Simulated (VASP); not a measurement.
# F (Fm-3m) in VASP: electric field gradients with PBE

Aim: the electric field gradients of F with PBE.

Everything below comes from runs of VASP 6.6.1. Logs are shortened: lines on timing, memory, paths and dates and some standing lists are left out, and cuts for length are marked.

**1. Starting point**

It takes space group Fm-3m (No. 225, cubic). Conventional cell: a = 3.435 Å, b = 3.435 Å, c = 3.435 Å, α = 90.00°, β = 90.00°, γ = 90.00°. F (site symmetry m-3m) is surrounded by 12 F at 2.43 Å.

The real solid is made of molecules; this cell is a model form.

**2. Electric field gradients, PBE**

The input, INCAR:

```
SYSTEM = F
PREC = Accurate
ENCUT = 520
EDIFF = 1E-8
ISMEAR = -1
SIGMA = 0.05
LREAL = .FALSE.
LASPH = .TRUE.
NELM = 100
ALGO = Fast
ISIF = 2
LWAVE = .FALSE.
LCHARG = .FALSE.
GGA = PE
LEFG = .TRUE.
NBANDS = 10
```

The input, KPOINTS:

```
regular mesh
0
G
  16 16 16
  0 0 0
```

The input, POSCAR:

```
F
1.0
    0.0000000000      1.7172876897      1.7172876897
    1.7172876897      0.0000000000      1.7172876897
    1.7172876897      1.7172876897      0.0000000000
F
1
Direct
    0.0000000000      0.0000000000      0.0000000000
```

Potentials or basis: VASP PAW PBE potentials, release 64 (F).

Launch:

```
cat potpaw_PBE.64/F/POTCAR > POTCAR
mpirun -np 1 vasp_std > vasp.out
```

OUTCAR:

```text
SYSTEM = F
   PREC = Accurate
   ENCUT = 520
   EDIFF = 1E-8
   ISMEAR = -1
   LREAL = .FALSE.
   LASPH = .TRUE.
   NELM = 100
   ISIF = 2
   GGA = PE

 ion  position               nearest neighbor table
   1  0.000  0.000  0.000-

  LATTYP: Found a face centered cubic cell.
 ALAT       =     3.4345753794

  Lattice vectors:

 A1 = (   0.0000000000,   1.7172876897,   1.7172876897)
 A2 = (   1.7172876897,   0.0000000000,   1.7172876897)
 A3 = (   1.7172876897,   1.7172876897,   0.0000000000)

Analysis of symmetry for initial positions (statically):
=====================================================================
 Subroutine PRICEL returns:
 Original cell was already a primitive cell.

 Routine SETGRP: Setting up the symmetry group for a
 face centered cubic supercell.

 Subroutine GETGRP returns: Found 48 space group operations
 (whereof 48 operations were pure point group operations)
 out of a pool of 48 trial point group operations.

The static configuration has the point symmetry O_h .

Analysis of symmetry for dynamics (positions and initial velocities):
=====================================================================
 Subroutine PRICEL returns:
 Original cell was already a primitive cell.

 Routine SETGRP: Setting up the symmetry group for a
 face centered cubic supercell.

 Subroutine GETGRP returns: Found 48 space group operations
 (whereof 48 operations were pure point group operations)
 out of a pool of 48 trial point group operations.

The dynamic configuration has the point symmetry O_h .

 Subroutine INISYM returns: Found 48 space group operations
 (whereof 48 operations are pure point group operations),
 and found     1 'primitive' translations

----------------------------------------------------------------------------------------

                                     Primitive cell

  volume of cell :      10.1288

  direct lattice vectors                    reciprocal lattice vectors
     0.000000000  1.717287690  1.717287690    -0.291156807  0.291156807  0.291156807
     1.717287690  0.000000000  1.717287690     0.291156807 -0.291156807  0.291156807
     1.717287690  1.717287690  0.000000000     0.291156807  0.291156807 -0.291156807

  length of vectors
     2.428611541  2.428611541  2.428611541     0.504298382  0.504298382  0.504298382

  position of ions in fractional coordinates (direct lattice)
     0.000000000  0.000000000  0.000000000

  ion indices of the primitive-cell ions
   primitive index   ion index
                 1           1

----------------------------------------------------------------------------------------

 KPOINTS: regular mesh

Automatic generation of k-mesh.
 Grid dimensions read from file:
 generate k-points for:   16   16   16

 Generating k-lattice:

  Cartesian coordinates                     Fractional coordinates (reciprocal lattice)
    -0.018197300  0.018197300  0.018197300     0.062500000  0.000000000  0.000000000
     0.018197300 -0.018197300  0.018197300     0.000000000  0.062500000  0.000000000
     0.018197300  0.018197300 -0.018197300     0.000000000  0.000000000  0.062500000

  Length of vectors
     0.031518649  0.031518649  0.031518649

  Shift w.r.t. Gamma in fractional coordinates (k-lattice)
     0.000000000  0.000000000  0.000000000

 Subroutine IBZKPT returns following result:
 ===========================================

 Found    145 irreducible k-points:

 Following reciprocal coordinates:
            Coordinates               Weight
  0.000000  0.000000  0.000000      1.000000
  0.062500  0.000000  0.000000      8.000000
  0.125000  0.000000  0.000000      8.000000
  0.187500  0.000000  0.000000      8.000000
  0.250000  0.000000  0.000000      8.000000
  0.312500  0.000000  0.000000      8.000000
[... 16 lines left out ...]
 -0.125000  0.062500  0.000000     24.000000
 -0.062500  0.062500  0.000000     12.000000
 [... further k-points ...]
   k-points           NKPTS =    145   k-points in BZ     NKDIM =    145   number of bands    NBANDS=     10
   number of dos      NEDOS =    301   number of ions     NIONS =      1
   total plane-waves  NPLWV =   5832
   dimension x,y,z NGX =    18 NGY =   18 NGZ =   18
   dimension x,y,z NGXF=    36 NGYF=   36 NGZF=   36
   ions per type =               1
   NGX,Y,Z   is equivalent  to a cutoff of  12.32, 12.32, 12.32 a.u.
   NGXF,Y,Z  is equivalent  to a cutoff of  24.64, 24.64, 24.64 a.u.
 SYSTEM =  F
   PREC   = accura    normal or accurate (medium, high low for compatibility)
   ISTART =      0    job   : 0-new  1-cont  2-samecut
   ICHARG =      2    charge: 1-file 2-atom 10-const
   ISPIN  =      1    spin polarized calculation?
   LNONCOLLINEAR =      F non collinear calculations
   LSORBIT =      F    spin-orbit coupling
   LASPH  =      T    aspherical Exc in radial PAW
   ENCUT  =  520.0 eV  38.22 Ry    6.18 a.u.   4.52  4.52  4.52*2*pi/ulx,y,z
   NELM   =    100;   NELMIN=  2; NELMDL= -5     # of ELM steps
   EDIFF  = 0.1E-07   stopping-criterion for ELM
   LREAL  =      F    real-space projection
   EDIFFG = 0.1E-06   stopping-criterion for IOM
   NSW    =      0    number of steps for IOM
   IBRION =     -1    ionic relax: 0-MD 1-quasi-New 2-CG
   NFREE  =      0    steps in history (QN), initial steepest desc. (CG)
   ISIF   =      2    stress and relaxation
   ISYM   =      2    0-nonsym 1-usesym 2-fastsym
   POTIM  = 0.5000    time-step for ionic-motion
   TEBEG  =    0.0;   TEEND  =   0.0 temperature during run
   PSTRESS=    0.0 pullay stress
   NELECT =       7.0000    total number of electrons
   NUPDOWN=      -1.0000    fix difference up-down
   EMIN   =  10.00;   EMAX   =-10.00  energy-range for DOS
   EFERMI =   0.00;   METHOD = LEGACY
   ISMEAR =    -1;   SIGMA  =   0.05  broadening in eV -4-tet -1-fermi 0-gaus
   EFERMI_NEDOS =   21; number of points for ismear=-14 and -15
   IALGO  =     68    algorithm
   IMIX   =      4    mixing-type and parameters
     AMIX     =   0.40;   BMIX     =  1.00
     AMIX_MAG =   1.60;   BMIX_MAG =  1.00
  volume/ion in A,a.u.               =      10.13        68.35
  Fermi-wavevector in a.u.,A,eV,Ry     =   1.447397  2.735184 28.503651  2.094959
  Thomas-Fermi vector in A             =   2.565357
   LORBIT       =      0    0 simple, 1 ext, 2 COOP (PROOUT), +10 PAW based schemes
   GGA     = PE    functional components
   LHFCALC =     F    Hartree Fock is set to
   AEXX    =    0.0000 exact exchange contribution
   IVDW    =     0    specifies the selected vdW correction
   LEPSILON=     F    determine dielectric tensor
   LRPA    =     F    only Hartree local field effects (RPA)
 non-spin polarized calculation
 RMM-DIIS sequential band-by-band and
  energy-cutoff  :      520.00
  volume of cell :       10.13
 maximum number of plane-waves:       290
   NGX =  9   NGY =  9   NGZ =  9

 number of electron       7.0000002 magnetization

 Free energy of the ion-electron system (eV)
  ---------------------------------------------------
  ext. energy  EPLUGINS =         0.00000000
  ---------------------------------------------------
  free energy    TOTEN  =        -0.77929319 eV

  energy without entropy =       -0.75612512  energy(sigma->0) =       -0.76770915

 E-fermi :  -3.5269     XC(G=0): -10.3024

 val. band max:       -3.5279373681   @ k =   0.3750   0.1250   0.0000
 cond. band min:      -3.5244290907   @ k =  -0.3750   0.0625   0.0000
 fundamental gap:      0.0035082774
 Fermi energy:        -3.5269338326

 k-point     1 :       0.0000    0.0000    0.0000
  band No.  band energies     occupation
      1     -25.1688      2.00000
      2      -2.9949      0.00005
      3      -2.9949      0.00005
      4      -2.9949      0.00005
      5      10.2476      0.00000
      6      31.6579      0.00000
      7      31.6579      0.00000
      8      31.6579      0.00000
      9      35.6073      0.00000
     10      41.8857      0.00000

 k-point     2 :       0.0625    0.0000    0.0000
  band No.  band energies     occupation
      1     -25.1160      2.00000
      2      -3.1876      0.00225
      3      -3.0108      0.00007
      4      -3.0108      0.00007
      5      10.4670      0.00000
      6      30.2192      0.00000
      7      31.7305      0.00000
      8      31.7305      0.00000
      9      36.9979      0.00000
     10      39.8215      0.00000

 k-point     3 :       0.1250    0.0000    0.0000
  band No.  band energies     occupation
      1     -24.9641      2.00000
      2      -3.7175      1.95674
      3      -3.0561      0.00016
      4      -3.0561      0.00016
      5      11.0777      0.00000
      6      27.9132      0.00000
      7      31.8574      0.00000
      8      31.8574      0.00000
      9      37.7169      0.00000
     10      38.3227      0.00000

 k-point     4 :       0.1875    0.0000    0.0000
  band No.  band energies     occupation
      1     -24.7291      2.00000
      2      -4.4693      2.00000
      3      -3.1231      0.00062
      4      -3.1231      0.00062
      5      11.9699      0.00000
      6      25.6952      0.00000
      7      31.7797      0.00000
      8      31.7797      0.00000
      9      36.5962      0.00000
     10      37.6652      0.00000
[... 222 lines left out ...]
 k-point    22 :      -0.1875    0.0625    0.0000
  band No.  band energies     occupation
      1     -24.5973      2.00000
      2      -4.7785      2.00000
      3      -3.3096      0.02556
      4      -3.1001      0.00039
      5      12.4547      0.00000
      6      24.9536      0.00000
      7      30.2205      0.00000
      8      32.2830      0.00000
      9      35.8656      0.00000
     10      37.2121      0.00000

 k-point    23 :      -0.1250    0.0625    0.0000
  band No.  band energies     occupation
      1     -24.8511      2.00000
      2      -4.0231      1.99990
      3      -3.2062      0.00327
      4      -3.0404      0.00012
      5      11.5140      0.00000
      6      26.9488      0.00000
      7      30.8516      0.00000
      8      32.4097      0.00000
      9      36.2340      0.00000
     10      37.7620      0.00000

 k-point    24 :      -0.0625    0.0625    0.0000
  band No.  band energies     occupation
      1     -25.0305      2.00000
      2      -3.4551      0.38399
      3      -3.1007      0.00040
      4      -3.0088      0.00006
      5      10.8148      0.00000
      6      28.8990      0.00000
      7      31.3520      0.00000
      8      32.0474      0.00000
      9      37.7425      0.00000
     10      38.4171      0.00000

 [... further k-points ...]

------------------------ aborting loop because EDIFF is reached ----------------------------------------

  FORCE on cell =-STRESS in cart. coord.  units (eV):
  Direction    XX          YY          ZZ          XY          YZ          ZX
  --------------------------------------------------------------------------------------
  -------------------------------------------------------------------------------------
  Total       -0.0407915     -0.0407915     -0.0407915     -0.0000000      0.0000000      0.0000000
  in kB       -6.4523963     -6.4523963     -6.4523963     -0.0000000      0.0000000      0.0000000
  external PRESSURE =      -6.4523963 kB  Pullay stress =       0.0000000 kB

 VOLUME and BASIS-vectors are now :
 -----------------------------------------------------------------------------
  energy-cutoff  :      520.00
  volume of cell :       10.13
      direct lattice vectors                 reciprocal lattice vectors
     0.000000000  1.717287690  1.717287690    -0.291156807  0.291156807  0.291156807
     1.717287690  0.000000000  1.717287690     0.291156807 -0.291156807  0.291156807
     1.717287690  1.717287690  0.000000000     0.291156807  0.291156807 -0.291156807

 POSITION                                       TOTAL-FORCE (eV/Angst)
 -----------------------------------------------------------------------------------
      0.00000      0.00000      0.00000         0.000000     -0.000000     -0.000000
 -----------------------------------------------------------------------------------
    total drift:                                0.000000      0.000000      0.000000

  FREE ENERGIE OF THE ION-ELECTRON SYSTEM (eV)
  ---------------------------------------------------
  free  energy   TOTEN  =        -0.7792931939 eV

  energy  without entropy=       -0.7561251151  energy(sigma->0) =       -0.76770915

 Electric field gradients (V/A^2)
---------------------------------------------------------------------
 ion       V_xx      V_yy      V_zz      V_xy      V_xz      V_yz
---------------------------------------------------------------------
   1      -0.000     0.000     0.000     0.005     0.005     0.005
---------------------------------------------------------------------

 Electric field gradients after diagonalization (V/A^2)
 (convention: |V_zz| > |V_xx| > |V_yy|)
----------------------------------------------------------------------
 ion       V_xx      V_yy      V_zz     asymmetry (V_yy - V_xx)/ V_zz
----------------------------------------------------------------------
   1      -0.005    -0.005     0.011       0.000
----------------------------------------------------------------------

           NMR quadrupolar parameters

 Cq : quadrupolar parameter    Cq=e*Q*V_zz/h
 eta: asymmetry parameters     (V_yy - V_xx)/ V_zz
 Q  : nuclear electric quadrupole moment in mb (millibarn)
----------------------------------------------------------------------
 ion       Cq(MHz)       eta       Q (mb)
----------------------------------------------------------------------
   1       0.000       0.000       1.000
----------------------------------------------------------------------
```

Wall time 6.8 s (1 thread of AMD EPYC 9R45 (Zen 5), shared host); peak memory 0.09 GiB.

Results:

| Property | Result |
| --- | --- |
| Free energy | -0.7793 eV |
| Pressure | -0.6 GPa |
| Band gap on the k mesh | none (metal or under the smearing width) |

Electric field gradients, principal values (V/Å²):
```tsv
atom	Vxx	Vyy	Vzz
1 F	-0.005	-0.005	0.011
```

Caveat: an odd number of electrons without spin polarisation forces a metal; a magnetic or distorted state may lie lower.
